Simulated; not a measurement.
## Slab of hcp Ti (10-10), 6 layers

The slab is cut from the hcp crystal, the stable phase, as relaxed on PAW files (16.12 Å³/atom), with 16 Å of vacuum and a dipole correction:

```
CELL_PARAMETERS angstrom
2.86428 0.00000 0.00000
0.00000 4.53780 0.00000
0.00000 0.00000 21.78790
ATOMIC_POSITIONS crystal
Ti 0.75000 0.75000 0.36718
Ti 0.25000 0.25000 0.40513
Ti 0.25000 0.75000 0.48103
Ti 0.75000 0.25000 0.51897
Ti 0.75000 0.75000 0.59487
Ti 0.25000 0.25000 0.63282
```

Computed with an electronic-structure code; functional LDA, scalar-relativistic. Settings: a Γ-centred 14×9×1 k mesh, Fermi–Dirac smearing of 0.1 eV, no spin polarisation. Methods: LAPW: all electrons, basis error target 1 meV/atom; PAW: frozen-core files, cutoff 420 eV.

The bulk energy comes from a cell in the slab's orientation on a 14×9×8 mesh. The surface energy is (E(slab) − N·E(bulk))/2A at zero smearing, the mean of both faces; thin slabs carry quantum-size effects.

The PAW files were made under PBE. The cell is 1×1, so reconstructions are forbidden.

Task: As cut, the LAPW slab lies 3.774 eV above 6 atoms of bulk. What surface energy is that?

Result: Over two faces of 13.00 Å² it is 145.2 meV/Å², and times 16.02 J/m² per eV/Å² that gives γ = 2.326 J/m².

```
method  γ as cut (J/m²)  γ relaxed (J/m²)  Φ as cut (eV)  Φ relaxed (eV)
  LAPW            2.326                 ?           4.08            4.11
```

Task: What belongs in the row "LAPW", column "γ relaxed (J/m²)"?

Result: 2.278.

Task: How do the spacings between the planes relax?

Result: From the bottom face up: d12 +1.2 % of 0.827 Å, d23 -9.0 % of 1.654 Å, d34 +13.6 % of 0.827 Å, d45 -9.0 % of 1.654 Å, d56 +1.2 % of 0.827 Å.

Task: What changes if the images along the normal are cut off in place of the dipole correction?

Result: LAPW then gives: no gap, work function 4.11 eV; PAW: no gap, work function 4.11 eV.

Task: In the relaxed 1×1 cell, replace the outer, then the middle Ti by V, which changes a whole layer. What shift does this Z+1 picture give?

Result: E(outer) − E(middle) = +0.34 eV by LAPW and +0.34 eV by PAW; a positive value puts the surface line at higher binding energy.

Timing: 12 timed runs behind this (inputs of 4 to 6 atoms) needed 12 s to 4.7 min of wall time each (median 1.9 min), on 2 threads of Arm Neoverse V1. Launch command: `dft run input.yaml --threads 2 --pin off --max-ram 4096MiB --backend cpu --events-out ev --progress --plain --runs-dir out`. The hosts were shared with other jobs. The program was a development build.
